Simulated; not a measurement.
Theory: DFT PBE, scalar-relativistic, plane waves, PAW. All cells share a 420 eV cutoff and Γ-centred k meshes spaced about 0.3 Å⁻¹ or finer (0.25 for metals, 2π included). No spin polarisation.

All energies are static (0 K, no zero-point motion).

Compare these two cells of NbTe7, each relaxed at this level.

A.

Space group P6/mmm (No. 191). a = 9.638 Å, b = 9.638 Å, c = 5.384 Å, α = 90.00°, β = 90.00°, γ = 120.00°
```tsv
atom	site	symmetry	x	y	z
Nb	1a	6/mmm	0.0000	0.0000	0.0000
Te	6j	m2m	0.7000	0.0000	0.0000
Te	1b	6/mmm	0.0000	0.0000	0.5000
```

B.

Space group P4mm (No. 99). a = 9.326 Å, b = 9.326 Å, c = 5.381 Å, α = 90.00°, β = 90.00°, γ = 90.00°
```tsv
atom	site	symmetry	x	y	z
Nb	1b	4mm	0.5000	0.5000	0.4051
Te	4f	.m.	0.7930	0.5000	0.2794
Te	2c	2mm.	0.5000	0.0000	0.6513
Te	1b	4mm	0.5000	0.5000	0.8862
```

Question: Which would you expect to be lower, and how large is the difference?

Answer: B is lower, by 72 meV/atom. A has space group P6/mmm (No. 191), 54.1 Å³/atom and no gap on its mesh; B has space group P4mm (No. 99), 58.5 Å³/atom and no gap. Counting Te atoms around Nb (those within 1.25 times the shortest such distance or 1.15 times the sum of covalent radii, 1.27 where that leaves under three), A has Nb 8 and B has Nb 6. A and B both hold Te–Te units of three or more atoms. Even the lower one lies +0.10 eV/atom against the reference forms of the elements (uncorrected), so neither is stable at this level. In A, around Nb lie 2 Te at 2.69 Å and 6 Te at 2.89 Å; around Te on a site of symmetry m2m lie 2 Te at 2.89 Å and 1 Nb at 2.89 Å; Te on a site of symmetry 6/mmm has 2 Nb at 2.69 Å. In B, Nb has 1 Te at 2.59 Å and 5 Te at 2.79–2.81 Å; Te on a site of symmetry m has 1 Te at 2.78 Å and 1 Nb at 2.81 Å; around Te on a site of symmetry 2mm lie 2 Te at 2.78 Å; 1 more site not described. Both come from trial cells of a structure search, whose lowest cell (R3m, 36.5 Å³/atom) lies 30 meV/atom below the lower of the two.

No dispersion correction is applied, so the spacing and binding between layers, chains or molecules are poorly described (P6/mmm), and this can change margins and order among such cells. Spin–orbit coupling, which can matter for Te, is left out. Trial moments fell under 0.15 μB along the way in P6/mmm and P4mm; another start might hold them. Cells relaxed within their symmetry can be saddle points. Some structure types and database cells were kept out of the candidates from the start, so a known form may be missing.

Wall time of the runs with 8 atoms in the input, where recorded: PBE single point (2 runs), 79 s to 1.7 min each; PBE cell relaxation (3 runs), 6.1 to 6.4 min each. They ran on one thread of Intel Xeon Platinum 8259CL (Skylake/Cascade Lake). Launch command: `dft run input.yaml --threads 1 --pin off --max-ram 2560MiB --backend cpu --events-out ev --progress --plain --runs-dir out`. The times give a sense of scale, and aren't a controlled comparison. The hosts were shared, so the times are rough. The program was a development build.
